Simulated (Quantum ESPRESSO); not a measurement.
Crystal: IrRu.

```
Ru Ir
1.0
     2.75769    0.00000    0.00000
     0.00000    2.75769    0.00000
     0.00000    0.00000    3.89974
Ru Ir
1 1
Direct
  0.00000 0.00000 0.00000
  0.50000 0.50000 0.50000
```

The cell was built by a generator and needn't be a form met in nature.

```yaml
Program: Quantum ESPRESSO 7.5
Task: Wannier functions
Functional: PBEsol
Potentials_or_basis: GBRV 1.5 PBEsol
Cutoff: 612 eV
Density_cutoff: 4898 eV
k_mesh: 8 × 8 × 6
Occupations: fermi-dirac, width 0.05 eV
Spin: no spin polarisation
Mixing_beta: 0.5
Most_SCF_iterations: 120
SCF_threshold: 4e-10 Ry
k_mesh_for_the_Wannier_functions: 6 × 6 × 4
Projections: Ru spd, Ir spd
```

Start: atomic projections with disentanglement, frozen window up to 3.0 eV over the reference level; the lowest 7 bands are left out. The reference level is the Fermi level, or the middle of the gap.

Task: With atomic projections with disentanglement, how many functions result, how localised are they, and how well do they interpolate the bands?

Result: 18 functions with spreads from 0.78 to 1.69 Å², 22.5 Å² in all; they miss the direct bands by 8 meV (root mean square).

Wannier functions:
```csv
function,nearest atom,distance (Å),spread (Å²),on-site energy from the reference level (eV)
1,1 Ru,0.99,1.68,10.02
2,1 Ru,0.99,1.68,10.03
3,1 Ru,0.99,1.66,9.91
4,1 Ru,0.99,1.69,10.06
5,1 Ru,0.01,0.80,-0.47
6,1 Ru,0.15,0.93,1.27
7,1 Ru,0.15,0.94,1.35
8,1 Ru,0.13,0.94,1.31
9,1 Ru,0.00,0.78,-0.45
10,2 Ir,0.91,1.59,8.09
11,2 Ir,0.90,1.58,7.90
12,2 Ir,0.90,1.59,7.92
13,2 Ir,0.91,1.56,7.77
14,2 Ir,0.09,0.91,-0.76
15,2 Ir,0.24,1.09,1.33
16,2 Ir,0.22,1.10,1.50
17,2 Ir,0.24,1.09,1.34
18,2 Ir,0.00,0.86,-0.87
```

Parts of the spread (Å²): invariant 17.09, diagonal 0.074, off-diagonal 5.30, total 22.46. Against the direct bands the interpolation misses by 8 meV (root mean square) and 82 meV at most, for states up to 1 eV over the reference level.

Caveat: spin-orbit coupling is left out, which moves the levels of the heavy elements; the Wannier minimisation didn't converge.

Run time: the Quantum ESPRESSO run behind this (2 atoms in its input) took 1.9 min of wall time on one thread of AMD EPYC 9R45 (Zen 5). The host was shared, so the time is rough.
